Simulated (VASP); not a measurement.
# CdTe (F-43m) in VASP: notebook

Aim: see how the results for CdTe move with the level of theory and the settings. Levels: HF, r2SCAN0. Tasks: single point.

All numbers are computed with VASP 6.6.1; they aren't measurements. Logs are shortened: lines on timing, memory, paths and dates and some standing lists are left out, and cuts for length are marked.

**Experimental background.**

From a printed reference work, data compilation, for a bulk crystal of CdTe at 0 K: band gap 1.607 eV.

The runs below are set against these values where they give the same quantity.

**1. The cell of the first run**

Symmetry: F-43m, No. 216, cubic system. Conventional cell: a = 6.323 Å, b = 6.323 Å, c = 6.323 Å, α = 90.00°, β = 90.00°, γ = 90.00°. Within 3.6 Å of Te (site symmetry -43m) lie 4 Cd at 2.74 Å. Cd (site symmetry -43m) has 4 Te at 2.74 Å within 3.6 Å.

**2. Single point, HF**

File POSCAR:

```
CdTe
1.0
    0.0000000000      3.1616838793      3.1616838793
    3.1616838793      0.0000000000      3.1616838793
    3.1616838793      3.1616838793      0.0000000000
Te Cd
1 1
Direct
    0.7500000000      0.7500000000      0.7500000000
    0.0000000000      0.0000000000      0.0000000000
```

File INCAR.step1:

```
  PREC = Accurate
  ENCUT = 520
  EDIFF = 1E-5
  ISMEAR = -1
  SIGMA = 0.05
  LREAL = F
  LASPH = T
  NELM = 100
  ALGO = Normal
  ISIF = 2
  LWAVE = T
  NBANDS = 16
  GGA = PE
```

File INCAR.step2:

```
  PREC = Accurate
  ENCUT = 520
  EDIFF = 1E-7
  ISMEAR = -1
  SIGMA = 0.05
  LREAL = F
  LASPH = T
  NELM = 100
  ALGO = Normal
  ISIF = 2
  LWAVE = F
  LCHARG = T
  GGA = PE
  LHFCALC = T
  AEXX = 1.0
  ALDAC = 0.0
  AGGAC = 0.0
  PRECFOCK = Normal
  LELF = T
  LVHAR = T
  NBANDS = 16
  ISTART = 1
```

File KPOINTS:

```
regular mesh
0
Gamma
  4 4 4
```

Potentials or basis: VASP PAW PBE potentials, release 64 (Te, Cd).

Started as:

```bash
$ cat potpaw_PBE.64/Te/POTCAR potpaw_PBE.64/Cd/POTCAR > POTCAR
$ cp INCAR.step1 INCAR
$ mpirun -np 1 vasp_std > vasp.out
$ cp INCAR.step2 INCAR
$ mpirun -np 1 vasp_std > vasp.out
```

OUTCAR:

```text
PREC = Accurate
   ENCUT = 520
   EDIFF = 1E-7
   ISMEAR = -1
   LREAL = F
   LASPH = T
   NELM = 100
   ISIF = 2
   GGA = PE
   LHFCALC = T
   AEXX = 1.0
   PRECFOCK = Normal
   ISTART = 1

 ion  position               nearest neighbor table
   1  0.750  0.750  0.750-   2 2.74   2 2.74   2 2.74   2 2.74
   2  0.000  0.000  0.000-   1 2.74   1 2.74   1 2.74   1 2.74

  LATTYP: Found a face centered cubic cell.
 ALAT       =     6.3233677586

  Lattice vectors:

 A1 = (   0.0000000000,   3.1616838793,   3.1616838793)
 A2 = (   3.1616838793,   0.0000000000,   3.1616838793)
 A3 = (   3.1616838793,   3.1616838793,   0.0000000000)

Analysis of symmetry for initial positions (statically):
=====================================================================
 Subroutine PRICEL returns:
 Original cell was already a primitive cell.

 Routine SETGRP: Setting up the symmetry group for a
 face centered cubic supercell.

 Subroutine GETGRP returns: Found 24 space group operations
 (whereof 24 operations were pure point group operations)
 out of a pool of 48 trial point group operations.

The static configuration has the point symmetry T_d .

Analysis of symmetry for dynamics (positions and initial velocities):
=====================================================================
 Subroutine PRICEL returns:
 Original cell was already a primitive cell.

 Routine SETGRP: Setting up the symmetry group for a
 face centered cubic supercell.

 Subroutine GETGRP returns: Found 24 space group operations
 (whereof 24 operations were pure point group operations)
 out of a pool of 48 trial point group operations.

The dynamic configuration has the point symmetry T_d .

 Subroutine INISYM returns: Found 24 space group operations
 (whereof 24 operations are pure point group operations),
 and found     1 'primitive' translations

----------------------------------------------------------------------------------------

                                     Primitive cell

  volume of cell :      63.2099

  direct lattice vectors                    reciprocal lattice vectors
     0.000000000  3.161683879  3.161683879    -0.158143578  0.158143578  0.158143578
     3.161683879  0.000000000  3.161683879     0.158143578 -0.158143578  0.158143578
     3.161683879  3.161683879  0.000000000     0.158143578  0.158143578 -0.158143578

  length of vectors
     4.471296222  4.471296222  4.471296222     0.273912711  0.273912711  0.273912711

  position of ions in fractional coordinates (direct lattice)
     0.750000000  0.750000000  0.750000000
     0.000000000  0.000000000  0.000000000

  ion indices of the primitive-cell ions
   primitive index   ion index
                 1           1
                 2           2

----------------------------------------------------------------------------------------

 KPOINTS: regular mesh

Automatic generation of k-mesh.
 Grid dimensions read from file:
 generate k-points for:    4    4    4

 Generating k-lattice:

  Cartesian coordinates                     Fractional coordinates (reciprocal lattice)
    -0.039535894  0.039535894  0.039535894     0.250000000  0.000000000  0.000000000
     0.039535894 -0.039535894  0.039535894     0.000000000  0.250000000  0.000000000
     0.039535894  0.039535894 -0.039535894     0.000000000  0.000000000  0.250000000

  Length of vectors
     0.068478178  0.068478178  0.068478178

  Shift w.r.t. Gamma in fractional coordinates (k-lattice)
     0.000000000  0.000000000  0.000000000

 Subroutine IBZKPT returns following result:
 ===========================================

 Found      8 irreducible k-points:

 Following reciprocal coordinates:
            Coordinates               Weight
  0.000000  0.000000  0.000000      1.000000
  0.250000  0.000000  0.000000      8.000000
  0.500000  0.000000  0.000000      4.000000
  0.250000  0.250000  0.000000      6.000000
  0.500000  0.250000  0.000000     24.000000
 -0.250000  0.250000  0.000000     12.000000
  0.500000  0.500000  0.000000      3.000000
 -0.250000  0.500000  0.250000      6.000000
   k-points           NKPTS =      8   k-points in BZ     NKDIM =     64   number of bands    NBANDS=     16
   number of dos      NEDOS =    301   number of ions     NIONS =      2
   total plane-waves  NPLWV =  46656
   dimension x,y,z NGX =    36 NGY =   36 NGZ =   36
   dimension x,y,z NGXF=    72 NGYF=   72 NGZF=   72
   ions per type =               1   1
   NGX,Y,Z   is equivalent  to a cutoff of  13.39, 13.39, 13.39 a.u.
   NGXF,Y,Z  is equivalent  to a cutoff of  26.77, 26.77, 26.77 a.u.
 SYSTEM =  unknown system
   PREC   = accura    normal or accurate (medium, high low for compatibility)
   ISTART =      1    job   : 0-new  1-cont  2-samecut
   ICHARG =      0    charge: 1-file 2-atom 10-const
   ISPIN  =      1    spin polarized calculation?
   LNONCOLLINEAR =      F non collinear calculations
   LSORBIT =      F    spin-orbit coupling
   LASPH  =      T    aspherical Exc in radial PAW
   ENCUT  =  520.0 eV  38.22 Ry    6.18 a.u.   8.31  8.31  8.31*2*pi/ulx,y,z
   NELM   =    100;   NELMIN=  2; NELMDL=  0     # of ELM steps
   EDIFF  = 0.1E-06   stopping-criterion for ELM
   LREAL  =      F    real-space projection
   EDIFFG = 0.1E-05   stopping-criterion for IOM
   NSW    =      0    number of steps for IOM
   IBRION =     -1    ionic relax: 0-MD 1-quasi-New 2-CG
   NFREE  =      0    steps in history (QN), initial steepest desc. (CG)
   ISIF   =      2    stress and relaxation
   ISYM   =      3    0-nonsym 1-usesym 2-fastsym
   POTIM  = 0.5000    time-step for ionic-motion
   TEBEG  =    0.0;   TEEND  =   0.0 temperature during run
   PSTRESS=    0.0 pullay stress
   NELECT =      18.0000    total number of electrons
   NUPDOWN=      -1.0000    fix difference up-down
   EMIN   =  10.00;   EMAX   =-10.00  energy-range for DOS
   EFERMI =   0.00;   METHOD = LEGACY
   ISMEAR =    -1;   SIGMA  =   0.05  broadening in eV -4-tet -1-fermi 0-gaus
   EFERMI_NEDOS =   21; number of points for ismear=-14 and -15
   IALGO  =     38    algorithm
   IMIX   =      1    mixing-type and parameters
     AMIX     =   0.40;   BMIX     =  1.00
     AMIX_MAG =   1.60;   BMIX_MAG =  1.00
  volume/ion in A,a.u.               =      31.60       213.28
  Fermi-wavevector in a.u.,A,eV,Ry     =   1.077053  2.035336 15.783356  1.160044
  Thomas-Fermi vector in A             =   2.212955
   LORBIT       =      0    0 simple, 1 ext, 2 COOP (PROOUT), +10 PAW based schemes
   GGA     = PE    functional components
   LHFCALC =     T    Hartree Fock is set to
   PRECFOCK=normal    Normal, Fast or Accurate (Low or Medium for compatibility)
   ENCUT4O =  -1.0   cutoff for four orbital integrals eV
   NKREDX  =     1    reduce k-point grid by
   NKREDY  =     1    reduce k-point grid by
   NKREDZ  =     1    reduce k-point grid by
   AEXX    =    1.0000 exact exchange contribution
   HFSCREEN=    0.0000 screening length (either q_TF or 0.3 A-1)
   HFSCREENC=   0.0000 screening length for correlation (either q_TF or 0.3 A-1)
   ENCUTFOCK=  -1.0 apply spherical cutoff to Coloumb kernel
   IVDW    =     0    specifies the selected vdW correction
   LEPSILON=     F    determine dielectric tensor
   LRPA    =     F    only Hartree local field effects (RPA)
 non-spin polarized calculation
  energy-cutoff  :      520.00
  volume of cell :       63.21
 maximum number of plane-waves:      1724
 NGX is ok and might be reduce to    36

 number of electron      18.0000005 magnetization

 Free energy of the ion-electron system (eV)
  ---------------------------------------------------
  ext. energy  EPLUGINS =         0.00000000
  ---------------------------------------------------
  free energy    TOTEN  =       -12.26052164 eV

  energy without entropy =      -12.26052164  energy(sigma->0) =      -12.26052164

 E-fermi :   1.4873     XC(G=0):   0.0000

 val. band max:        0.4092702175   @ k =   0.0000   0.0000   0.0000
 cond. band min:       7.3239480332   @ k =   0.0000   0.0000   0.0000
 fundamental gap:      6.9146778157
 Fermi energy:         1.4873298924

 k-point     1 :       0.0000    0.0000    0.0000
  band No.  band energies     occupation
      1     -14.7720      2.00000
      2     -13.0582      2.00000
      3     -13.0582      2.00000
      4     -13.0582      2.00000
      5     -12.6972      2.00000
      6     -12.6972      2.00000
[... 8 lines left out ...]
     15      17.5000      0.00000
     16      17.5000      0.00000

 k-point     2 :       0.2500    0.0000    0.0000
  band No.  band energies     occupation
      1     -14.6010      2.00000
      2     -13.0124      2.00000
      3     -13.0124      2.00000
      4     -12.6996      2.00000
      5     -12.6996      2.00000
      6     -12.5825      2.00000
[... 8 lines left out ...]
     15      16.2394      0.00000
     16      16.2394      0.00000

 k-point     3 :       0.5000    0.0000    0.0000
  band No.  band energies     occupation
      1     -14.5063      2.00000
      2     -12.9740      2.00000
      3     -12.9740      2.00000
      4     -12.6929      2.00000
      5     -12.6929      2.00000
      6     -11.7080      2.00000
[... 8 lines left out ...]
     15      18.6932      0.00000
     16      19.0228      0.00000

 k-point     4 :       0.2500    0.2500    0.0000
  band No.  band energies     occupation
      1     -14.5560      2.00000
      2     -12.9607      2.00000
      3     -12.9607      2.00000
      4     -12.7740      2.00000
      5     -12.6828      2.00000
      6     -12.4302      2.00000
[... 8 lines left out ...]
     15      18.1975      0.00000
     16      19.0754      0.00000

 k-point     5 :       0.5000    0.2500    0.0000
  band No.  band energies     occupation
      1     -14.4754      2.00000
      2     -12.9270      2.00000
      3     -12.9117      2.00000
      4     -12.7469      2.00000
      5     -12.6844      2.00000
      6     -11.5482      2.00000
[... 8 lines left out ...]
     15      18.2944      0.00000
     16      19.2592      0.00000

 k-point     6 :      -0.2500    0.2500    0.0000
  band No.  band energies     occupation
      1     -14.4986      2.00000
      2     -12.9579      2.00000
      3     -12.9470      2.00000
      4     -12.7092      2.00000
      5     -12.7073      2.00000
      6     -11.8418      2.00000
[... 8 lines left out ...]
     15      17.4978      0.00000
     16      18.9614      0.00000

 k-point     7 :       0.5000    0.5000    0.0000
  band No.  band energies     occupation
      1     -14.4547      2.00000
      2     -12.8533      2.00000
      3     -12.8533      2.00000
      4     -12.8141      2.00000
      5     -12.6681      2.00000
      6     -11.3056      2.00000
[... 8 lines left out ...]
     15      18.4412      0.00000
     16      19.3826      0.00000

 k-point     8 :      -0.2500    0.5000    0.2500
  band No.  band energies     occupation
      1     -14.4557      2.00000
      2     -12.9002      2.00000
      3     -12.8866      2.00000
      4     -12.7386      2.00000
      5     -12.7010      2.00000
      6     -11.2048      2.00000
[... 8 lines left out ...]
     15      19.0313      0.00000
     16      20.0440      0.00000

------------------------ aborting loop because EDIFF is reached ----------------------------------------

  FORCE on cell =-STRESS in cart. coord.  units (eV):
  Direction    XX          YY          ZZ          XY          YZ          ZX
  --------------------------------------------------------------------------------------
  -------------------------------------------------------------------------------------
  Total        3.5430190      3.5430190      3.5430190     -0.0000000      0.0000000      0.0000000
  in kB       89.8046319     89.8046319     89.8046319     -0.0000000      0.0000000      0.0000000
  external PRESSURE =      89.8046319 kB  Pullay stress =       0.0000000 kB

 VOLUME and BASIS-vectors are now :
 -----------------------------------------------------------------------------
  energy-cutoff  :      520.00
  volume of cell :       63.21
      direct lattice vectors                 reciprocal lattice vectors
     0.000000000  3.161683879  3.161683879    -0.158143578  0.158143578  0.158143578
     3.161683879  0.000000000  3.161683879     0.158143578 -0.158143578  0.158143578
     3.161683879  3.161683879  0.000000000     0.158143578  0.158143578 -0.158143578

 POSITION                                       TOTAL-FORCE (eV/Angst)
 -----------------------------------------------------------------------------------
      4.74253      4.74253      4.74253         0.000000      0.000000      0.000000
      0.00000      0.00000      0.00000        -0.000000     -0.000000     -0.000000
 -----------------------------------------------------------------------------------
    total drift:                               -0.000004      0.000010      0.000005

  FREE ENERGIE OF THE ION-ELECTRON SYSTEM (eV)
  ---------------------------------------------------
  free  energy   TOTEN  =       -12.2605216393 eV

  energy  without entropy=      -12.2605216392  energy(sigma->0) =      -12.26052164
```

It took 40 min on 1 thread of AMD EPYC 7R43 (Zen 3), shared host; peak memory 0.17 GiB.

Results:

- Free energy: -12.2605 eV
- Pressure: 9.0 GPa
- Band gap on the k mesh: 6.91 eV

Levels at points of the mesh, in eV from the valence-band top:
| k point | band 5 | band 6 | band 7 | band 8 | band 9 | band 10 | band 11 | band 12 | band 13 | band 14 |
| --- | --- | --- | --- | --- | --- | --- | --- | --- | --- | --- |
| (0.00, 0.00, 0.00) | -13.11 | -13.11 | 0.00 | 0.00 | 0.00 | 6.91 | 11.61 | 11.61 | 11.61 | 15.48 |
| (0.50, 0.00, 0.00) | -13.10 | -12.12 | -6.13 | -1.10 | -1.10 | 8.20 | 12.12 | 12.12 | 14.06 | 16.98 |
| (0.50, 0.50, 0.00) | -13.08 | -11.71 | -5.81 | -2.68 | -2.68 | 8.34 | 9.33 | 16.13 | 17.49 | 18.03 |

Caveat: the k points lie up to 0.43 Å⁻¹ apart; the PAW data sets were made with another functional, which shifts forces and pressure a little; spin-orbit coupling is left out, which moves the levels of the heavy elements.

**3. Single point, HF**

This run uses another cell than the first one, of 32.26 Å³/atom.

File POSCAR:

```
CdTe
1.0
    0.0000000000      3.1834892848      3.1834892848
    3.1834892848      0.0000000000      3.1834892848
    3.1834892848      3.1834892848      0.0000000000
Te Cd
1 1
Direct
    0.7500000000      0.7500000000      0.7500000000
    0.0000000000      0.0000000000      0.0000000000
```

File INCAR.step1:

```
PREC = Accurate
ENCUT = 520
EDIFF = 1E-5
ISMEAR = -1
SIGMA = 0.05
LREAL = F
LASPH = T
NELM = 80
ALGO = Normal
ISIF = 2
LWAVE = T
LCHARG = F
NBANDS = 16
GGA = PE
```

File INCAR.step2:

```
PREC = Accurate
ENCUT = 520
EDIFF = 1E-6
ISMEAR = -1
SIGMA = 0.05
LREAL = F
LASPH = T
NELM = 80
ALGO = Normal
ISIF = 2
LWAVE = F
LCHARG = F
GGA = PE
LHFCALC = T
AEXX = 1.0
ALDAC = 0.0
AGGAC = 0.0
PRECFOCK = Normal
NBANDS = 16
ISTART = 1
```

File KPOINTS:

```
Automatic mesh
0
Gamma
  4 4 4
```

Potentials or basis: VASP PAW PBE potentials, release 64 (Te, Cd).

Started as:

```bash
$ cat potpaw_PBE.64/Te/POTCAR potpaw_PBE.64/Cd/POTCAR > POTCAR
$ cp INCAR.step1 INCAR
$ mpirun -np 1 vasp_std > vasp.out
$ cp INCAR.step2 INCAR
$ mpirun -np 1 vasp_std > vasp.out
```

OUTCAR:

```text
PREC = Accurate
   ENCUT = 520
   EDIFF = 1E-6
   ISMEAR = -1
   LREAL = F
   LASPH = T
   NELM = 80
   ISIF = 2
   GGA = PE
   LHFCALC = T
   AEXX = 1.0
   PRECFOCK = Normal
   ISTART = 1

 ion  position               nearest neighbor table
   1  0.750  0.750  0.750-   2 2.76   2 2.76   2 2.76   2 2.76
   2  0.000  0.000  0.000-   1 2.76   1 2.76   1 2.76   1 2.76

  LATTYP: Found a face centered cubic cell.
 ALAT       =     6.3669785696

[... 328 lines left out ...]
     16      19.7175      0.00000

------------------------ aborting loop because EDIFF is reached ----------------------------------------

  FORCE on cell =-STRESS in cart. coord.  units (eV):
  Direction    XX          YY          ZZ          XY          YZ          ZX
  --------------------------------------------------------------------------------------
  -------------------------------------------------------------------------------------
  Total        3.0100161      3.0100161      3.0100161      0.0000000     -0.0000000     -0.0000000
  in kB       74.7376138     74.7376138     74.7376138      0.0000000     -0.0000000     -0.0000000
  external PRESSURE =      74.7376138 kB  Pullay stress =       0.0000000 kB

 VOLUME and BASIS-vectors are now :
 -----------------------------------------------------------------------------
  energy-cutoff  :      520.00
  volume of cell :       64.53
      direct lattice vectors                 reciprocal lattice vectors
     0.000000000  3.183489285  3.183489285    -0.157060368  0.157060368  0.157060368
     3.183489285  0.000000000  3.183489285     0.157060368 -0.157060368  0.157060368
     3.183489285  3.183489285  0.000000000     0.157060368  0.157060368 -0.157060368

 POSITION                                       TOTAL-FORCE (eV/Angst)
 -----------------------------------------------------------------------------------
      4.77523      4.77523      4.77523        -0.000000     -0.000000     -0.000000
      0.00000      0.00000      0.00000         0.000000      0.000000      0.000000
 -----------------------------------------------------------------------------------
    total drift:                                0.000007      0.000018      0.000012

  FREE ENERGIE OF THE ION-ELECTRON SYSTEM (eV)
  ---------------------------------------------------
  free  energy   TOTEN  =       -12.3283486535 eV

  energy  without entropy=      -12.3283486535  energy(sigma->0) =      -12.32834865
```

OUTCAR.step1:

```text
PREC = Accurate
   ENCUT = 520
   EDIFF = 1E-5
   ISMEAR = -1
   LREAL = F
[... 355 lines left out ...]
      4.77523      4.77523      4.77523         0.000000      0.000000      0.000000
      0.00000      0.00000      0.00000        -0.000000     -0.000000     -0.000000
 -----------------------------------------------------------------------------------
    total drift:                                0.000000      0.000000      0.000000

  FREE ENERGIE OF THE ION-ELECTRON SYSTEM (eV)
  ---------------------------------------------------
  free  energy   TOTEN  =        -4.6179554408 eV

  energy  without entropy=       -4.6179501201  energy(sigma->0) =       -4.61795278
```

Run time: 41 min. Hardware: 1 thread of AMD EPYC 7R43 (Zen 3), shared host; peak memory 0.17 GiB.

What came out:

```yaml
Free_energy: -12.3283 eV
Pressure: 7.5 GPa
Band_gap_on_the_k_mesh: 6.87 eV
```

Caveat: the k points lie up to 0.43 Å⁻¹ apart; the PAW data sets were made with another functional, which shifts forces and pressure a little; spin-orbit coupling is left out, which moves the levels of the heavy elements.

[end of part 1 of 2]
